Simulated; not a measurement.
Theory: DFT PBE, scalar-relativistic, plane waves, PAW, and for the lanthanide a 4f-in-core norm-conserving potential. Settings: cutoff 690 eV, Γ-centred meshes spaced at most about 0.3 Å⁻¹, and about 0.25 Å⁻¹ or finer for metals (2π included), Gaussian smearing. No spin polarisation in the final relaxations.

These are static total energies at zero pressure.

Two forms of Ho4Pt were relaxed alike.

A.

```
Ho Pt
1.0
    -3.36579    3.36579    3.36579
     3.36579   -3.36579    3.36579
     3.36579    3.36579   -3.36579
Ho Pt
4 1
Direct
  0.00000 0.50000 0.00000
  0.50000 0.50000 0.50000
  0.00000 0.00000 0.50000
  0.50000 0.00000 0.00000
  0.00000 0.00000 0.00000
```

B.

```
Ho Pt
1.0
     5.30224    0.00000    0.00000
     0.00000    5.30224    0.00000
     0.00000    0.00000    5.30224
Ho Pt
4 1
Direct
  0.50000 0.50000 0.50000
  0.00000 0.50000 0.50000
  0.50000 0.00000 0.50000
  0.50000 0.50000 0.00000
  0.00000 0.00000 0.00000
```

Question: Which would you expect to be lower, and how large is the difference?

Answer: A is lower, by 1.15 eV/atom. A has space group Im-3m (No. 229), 30.5 Å³/atom and no gap on its mesh; B has space group Pm-3m (No. 221), 29.8 Å³/atom and no gap. Counting all near atoms (those within 1.25 times the shortest distance at each site; a plus sign parts nearer from farther groups; a slash parts the counts of unlike sites), A has Ho 2+6, Pt 8 and B has Ho 2/6, Pt 12+8. In A, around Ho lie 2 Pt at 2.91 Å and 6 Ho at 3.37 Å; Pt has 8 Ho at 2.91 Å. In B, Ho on a site of symmetry m-3m has 6 Ho at 2.65 Å; around Ho on a site of symmetry 4/mmm lie 2 Ho at 2.65 Å, 4 Pt at 3.75 Å and 8 Ho at 3.75 Å; around Pt lie 12 Ho at 3.75 Å. Both come from invented guesses.

These runs have no spin–orbit coupling, which can matter for Pt. A magnetic state wasn't ruled out in cells without spin, among them Im-3m. Cells relaxed within their symmetry can be saddle points.

The lanthanide is trivalent by construction, without f bands, f moments or other valences.

Run times: of two of the runs behind this (PBE cell relaxation; inputs of 5 atoms), the shorter took 3.3 min of wall time and the longer 3.6 min, on one thread of Arm Neoverse N1. Launch command: `dft run input.yaml --threads 1 --pin off --max-ram 2560MiB --backend cpu --events-out ev --progress --plain --runs-dir out`. The hosts were shared with other jobs. The program was a development build.
